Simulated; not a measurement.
## BI3 — 11B NMR of the central transition

Cell: a COD entry, ions relaxed with PBE at fixed cell.

Space group P6_3/m (No. 176); a = 6.9909, c = 7.3642 Å, γ = 120.00°.

```csv
site,Wyckoff,site symmetry,x,y,z
B,2c,-6..,0.3333,0.6667,0.2500
I,6h,m..,0.0398,0.3536,0.2500
```

One atom of each set is listed.

Level of theory: DFT, LDA, plane waves and PAW, scalar-relativistic, 420 eV cutoff, Γ-centred 5×5×4 k-points, Fermi–Dirac smearing 0.02 eV.

11B has I = 3/2 and Q = 40.59 mb (Pyykkö 2018); at 14.1 T its Larmor frequency is ν₀ = 192.6 MHz. Only the quadrupole interaction is simulated: positions count from each site's isotropic chemical shift, and J coupling is left out, as are shift anisotropy and dipolar coupling, which fast spinning averages.

Simulated pattern of one B site (fast magic-angle spinning, Gaussian broadening 0.03 kHz):

(offset (kHz), height): (-1.305, 0), (-1.267, 1), (-1.228, 4), (-1.190, 4), (-1.151, 4), (-1.113, 5), (-1.075, 5), (-1.036, 5), (-0.998, 5), (-0.959, 5), (-0.921, 5), (-0.882, 5), (-0.844, 6), (-0.806, 25), (-0.767, 76), (-0.729, 48), (-0.690, 38), (-0.652, 34), (-0.613, 32), (-0.575, 31), (-0.536, 31), (-0.498, 30), (-0.460, 31), (-0.421, 32), (-0.383, 33), (-0.344, 36), (-0.306, 40), (-0.267, 47), (-0.229, 63), (-0.191, 100), (-0.152, 14), (-0.114, 0)

Task: Which |C_Q| and η does the pattern imply?

Result: The pattern spans 1.08 kHz before broadening and its centre of gravity is at -0.502 kHz, which fixes P_Q; the places of the horns and steps fix η. That gives P_Q = 1.97 MHz, |C_Q| = 1.97 MHz and η = 0.00. The sign of C_Q can't be read from the pattern.

An axis of threefold or higher order runs through B, so V_zz lies along it and η is zero.

The largest force is 0.3 eV/Å, so the atoms aren't at the calculated equilibrium and relaxing them would move these values. Without spin–orbit coupling the gradients at and beside I can be off by some per cent, at some sites by more.

The run behind this (8 atoms in its input) took 6.3 s of wall time on 4 threads of Intel Xeon Platinum 8375C (Ice Lake), with a peak memory of 0.93 GiB. Launch command: `dft run input.yaml --threads 4 --pin off --max-ram 10240MiB --backend cpu --events-out ev --progress --plain --runs-dir out`. The host was shared with other jobs. The program was a development build.
